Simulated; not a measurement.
This run works on a generated trial structure, not on a known crystal.

Input and command of a plane-wave DFT calculation:

```yaml
crystal:
  lattice:
    - [-1.5018781282, 1.7659413597, 4.6951285299]
    - [1.5018781282, -1.7659413597, 4.6951285299]
    - [1.5018781282, 1.7659413597, -4.6951285299]
  atoms:
    - { symbol: Ni, position: [0.0, 0.0, 0.0], spin: 1.25 }
    - { symbol: O, position: [0.5, 0.0, 0.5], spin: 0.72 }
    - { symbol: F, position: [0.1338131158, 0.6338131158, 0.5], spin: 0.17 }
    - { symbol: F, position: [0.8661868842, 0.3661868842, 0.5], spin: 0.17 }
basis:
  ecutwfc: 420
kpoints:
  mp_grid: { grid: [8, 8, 8] }
hamiltonian:
  xc: pbe
scf:
  occupations: { method: gaussian, width: 0.1 }
  lower_state_search: "off"
output:
  forces: true
  stress: true
  eigenvalues: true
  populations: true
magnetization:
  spin_polarized: true
```

```bash
dft run input.yaml --threads 1 --pin off --max-ram 2560MiB --backend cpu --events-out ev --progress --plain --runs-dir out
```

Processor: Intel(R) Xeon(R) Processor @ 2.50GHz (Skylake/Cascade Lake), 1 thread, on a host shared with other jobs.

How long does it run, and how much memory does it take?

About 66 s, peak memory 0.46 GiB. It solves 25 bands at 95 k points (after reduction by symmetry) with about 963 plane waves, in 24 SCF iterations.
